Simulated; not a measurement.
**An added Li started as a split pair with a N atom in β-Si3N4, 43 atoms, charge +1 (first site at 0.700, 0.670, 0.417 in fractions of the cell)**

All numbers come from an electronic-structure code (PAW, plane waves, no spin–orbit coupling) at the single k point (¼, ¼, ¼) without its symmetry partners. The atoms were relaxed with PBEsol in a fixed cell; other functionals are single points on those atoms unless said otherwise. The valence top and gap of the host come from its small cell on a dense mesh, with the band extrema sought between the mesh points, lined up by the mean potential, PBEsol gap 4.19 eV, HSE06 gap 5.76 eV. The charge correction uses an assumed dielectric constant of 8.

Cell: a = 7.625 Å, b = 7.625 Å, c = 8.731 Å, α = 90.00°, β = 90.00°, γ = 120.00°.

Nearest atoms after relaxation, from the placed atom (for vacancies from the middle of the vacant sites): N at 2.32 Å, N at 2.32 Å, N at 2.33 Å, Si at 2.71 Å, Si at 2.71 Å, Si at 2.72 Å, N at 2.79 Å, N at 2.80 Å.

Chemical potentials μ are those of reference phases of the elements at zero temperature by the same functional (the usual solids, diamond for C, grey Sn, and the molecules H2, N2, O2, F2, Cl2, Br2 and S8).

```tsv
functional	E(defect) − E(host) − Σ nμ + q·E_VBM (eV)	monopole (eV)	alignment (eV)	formation energy at E_F = VBM (eV)	moment (μB)	wall time, shared host
PBEsol	-2.54	0.33	0.22	-1.99	0 (no spin)	19 s on NVIDIA H100 (relaxation)
```

Problem. Estimate the formation energy and moment that HSE06 gives on these atoms.

Solution. -2.73 eV at E_F = VBM (-3.29 eV before the monopole term 0.33 eV and the alignment 0.23 eV), moment 0 (no spin).

All elements are taken at their own reference at once; growth conditions shift these energies, within the limits that competing phases set.

One k point and a cell of this size can leave errors of several tenths of an eV in such numbers.
